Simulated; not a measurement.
The cell is ZrS₂ in the CdI2-type structure; cell and atoms were relaxed with r2SCAN+rVV10. The symmetry is P-3m1 (No. 164, trigonal); conventional cell a = 3.674 Å, c = 5.857 Å, 22.83 Å³ an atom. Zr has 6 S at 2.57 Å; S has 3 Zr at 2.57 Å.

```cif
data_structure
_symmetry_space_group_name_H-M 'P-3m1'
_symmetry_Int_Tables_number 164
_cell_length_a 3.6744
_cell_length_b 3.6744
_cell_length_c 5.8569
_cell_angle_alpha 90.000
_cell_angle_beta 90.000
_cell_angle_gamma 120.000
_cell_volume 68.48
loop_
_atom_site_label
_atom_site_type_symbol
_atom_site_symmetry_multiplicity
_atom_site_Wyckoff_symbol
_atom_site_fract_x
_atom_site_fract_y
_atom_site_fract_z
_atom_site_occupancy
Zr1 Zr 1 a 0.00000 0.00000 0.00000 1
S1 S 2 d 0.33333 0.66667 0.24623 1
```

5 runs of a plane-wave code on this cell differ in the functional (and in the settings that go with it). Levels are in eV from each run's valence top; v1 is the last filled band, c1 the first empty one.

Run A, mean stress +0.9 GPa (compression positive):
```
point     v2     v1    c1    c2
    Γ  -0.21  -0.01  1.80  1.80
    M  -1.96  -1.39  1.35  3.54
    K  -2.18  -1.54  2.45  3.46
    A  -0.35  -0.35  1.76  1.76
    L  -1.10  -0.84  1.18  3.53
    H  -1.91  -1.91  2.58  3.17
```

Run B, mean stress +0.1 GPa (compression positive):
```
point     v2     v1    c1    c2
    Γ  -0.19  -0.01  3.06  3.06
    M  -2.16  -1.52  2.53  4.98
    K  -2.42  -1.76  3.75  4.85
    A  -0.35  -0.35  3.02  3.02
    L  -1.22  -0.94  2.35  4.95
    H  -2.09  -2.09  3.91  4.54
```

Run C, mean stress -4.0 GPa (compression positive):
```
point     v2     v1    c1    c2
    Γ  -0.17  -0.01  1.38  1.38
    M  -1.94  -1.33  0.95  3.08
    K  -2.16  -1.50  1.99  3.03
    A  -0.32  -0.32  1.34  1.34
    L  -1.04  -0.82  0.76  3.07
    H  -1.86  -1.86  2.11  2.70
```

Run D, mean stress +0.8 GPa (compression positive):
```
point     v2     v1    c1    c2
    Γ  -0.18  -0.01  2.14  2.14
    M  -2.02  -1.41  1.67  3.93
    K  -2.26  -1.61  2.80  3.84
    A  -0.33  -0.33  2.10  2.10
    L  -1.12  -0.87  1.49  3.91
    H  -1.96  -1.96  2.93  3.53
```

Run E, mean stress +0.1 GPa (compression positive):
```
point     v2     v1    c1    c2
    Γ  -0.20  -0.01  2.37  2.37
    M  -2.12  -1.51  1.83  4.26
    K  -2.38  -1.72  3.05  4.13
    A  -0.36  -0.36  2.33  2.33
    L  -1.21  -0.94  1.67  4.24
    H  -2.05  -2.05  3.20  3.82
```

Question: Match the runs to LDA, r2SCAN, HSE06, DDH-PBE0, PBE0.

Answer: A is r2SCAN, B is PBE0, C is LDA, D is DDH-PBE0, E is HSE06. In order of the gap: LDA 0.76, r2SCAN 1.18, DDH-PBE0 1.49, HSE06 1.67, PBE0 2.35 eV.

No spin polarisation and no zero-point or thermal motion.

The program warns that its thresholds are loose for a hybrid's stress.

The meshes of the hybrids are coarse, so their gaps aren't converged to the digits shown.

Time and hardware: 9 timed runs behind this (inputs of 3 atoms) needed 1.6 s to 1.8 min of wall time each (median 22 s), on 4 threads of Arm Neoverse V1. Of these: LDA single point, 1.6 s; PBE band structure, 1.8 s; r2SCAN single point, 3.5 s; r2SCAN+rVV10 relaxation, 22 s; HSE06 single point, 52 s; PBE0 single point, 53 s. Launch command: `dft run input.yaml --threads 4 --pin off --max-ram 7372MiB --backend cpu --events-out ev --progress --plain --runs-dir out`. Each time covers all that its run computed. The hosts were shared, and the program was a development build.
